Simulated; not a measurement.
A relaxed cell of In2Bi is given with its symmetry left out. The cell was found from a structure generator's guess, not taken from experiment.

Level of theory: DFT PBE, scalar-relativistic, plane waves, PAW. Cutoff 420 eV, Γ-centred mesh, Gaussian smearing, no spin polarisation.

```
In Bi
1.0
     0.00000    3.76909    3.76909
     3.76909    0.00000    3.76909
     3.76909    3.76909    0.00000
In Bi
2 1
Direct
  0.25000 0.25000 0.25000
  0.75000 0.75000 0.75000
  0.00000 0.00000 0.00000
```

Formation energies are uncorrected and refer to the elements' standard structures at the same level.

(1) What space group does it have?

(2) What is its formation energy per atom?

(3) Is it a metal?

## Answers

(1) Fm-3m (No. 225), the fluorite type. Conventional cell: a = 7.538 Å. In has 4 Bi at 3.26 Å and 6 In at 3.77 Å; Bi is surrounded by 8 In at 3.26 Å.

(2) +0.07 eV/atom. The separate elements lie lower, so it is unstable against them.

(3) Yes, bands cross the Fermi level on the 10×10×10 mesh.

The last run used a 10×10×10 mesh for its 3-atom cell and Gaussian smearing of 0.10 eV. These runs have no spin–orbit coupling, which can matter for Bi. A structure relaxed within its symmetry needn't be a true minimum. Another cell of In2Bi relaxed alike, in R-3m, lies 24 meV/atom lower, so this cell isn't the stable form at this level.

Wall times with 3 atoms in the input, where recorded: PBE single point, 0.79 s; PBE cell relaxation (2 runs), 6.7 to 45 s each. They ran on one thread of AMD EPYC 9R45 (Zen 5). Launch command: `dft run input.yaml --threads 1 --pin off --max-ram 3072MiB --backend cpu --events-out ev --progress --plain --runs-dir out`. This isn't a like-for-like benchmark. The hosts were shared, so the times are rough. The program was a development build.
